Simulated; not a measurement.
The elements of this relaxed trial crystal are hidden behind letters.

```
lattice vectors (Å)
   3.7769    0.0000    0.0000
   0.0000    4.9352    0.0000
   0.0000    0.0000    6.3998
fractional positions
X 0.5000 0.3607 0.1479
X 0.5000 0.6393 0.6479
Z 0.5000 0.1202 0.4971
Z 0.5000 0.8798 0.9971
Z 0.0000 0.6173 0.3550
Z 0.0000 0.3827 0.8550
```

Computed with DFT PBE, scalar-relativistic, plane waves, PAW. Settings of the last relaxation (6-atom cell): 420 eV, 10×8×6 k points, Gaussian smearing of 0.10 eV, no spin polarisation.

| Quantity | Value |
| --- | --- |
| Space group | Pmc2_1 (No. 26) |
| Conventional cell | a = 3.777 Å, b = 4.935 Å, c = 6.400 Å |
| Volume per atom | 19.88 Å³ |
| Density | 4.32 g/cm³ |
| Energy over the elements | −1.29 eV/atom |
| Gap on the 10×8×6 mesh of the 6-atom cell | 0 eV (a metal) |

Energies are uncorrected and count from the elements' standard states at the same level.

Question: X is a d-block element of period 5 and Z is a p-block element of period 3. Which elements are they?

Answer: X = Zr, Z = S, so the formula is ZrS2. Density times volume gives a mean mass of 4.32 × 19.88/1.6605 = 51.7 u per atom, and this set has 51.8 u. Around Zr lie 7 S at 2.53–2.74 Å; around S on its first site lie 2 Zr at 2.53–2.56 Å and 1 Zr at 2.74 Å; around S on its second site lie 4 Zr at 2.63–2.66 Å. Other sets within the hints have nearly the same mass, so mass alone doesn't settle it; this one was computed.

The zero gap may come from the functional, which often closes small gaps. This cell was reached by moving the atoms of another relaxed cell at random and relaxing again, last within the group found; it had no such test of its own.

Wall times with 6 atoms in the input, where recorded: PBE single point (2 runs), 3.4 to 14 s each; PBE cell relaxation, 74 s. They ran on one thread of Intel Xeon 6975P-C (Granite Rapids). Launch command: `dft run input.yaml --threads 1 --pin off --max-ram 2048MiB --backend cpu --events-out ev --progress --plain --runs-dir out`. The times give a sense of scale, and aren't a controlled comparison. The hosts were shared with other jobs. The program was a development build.
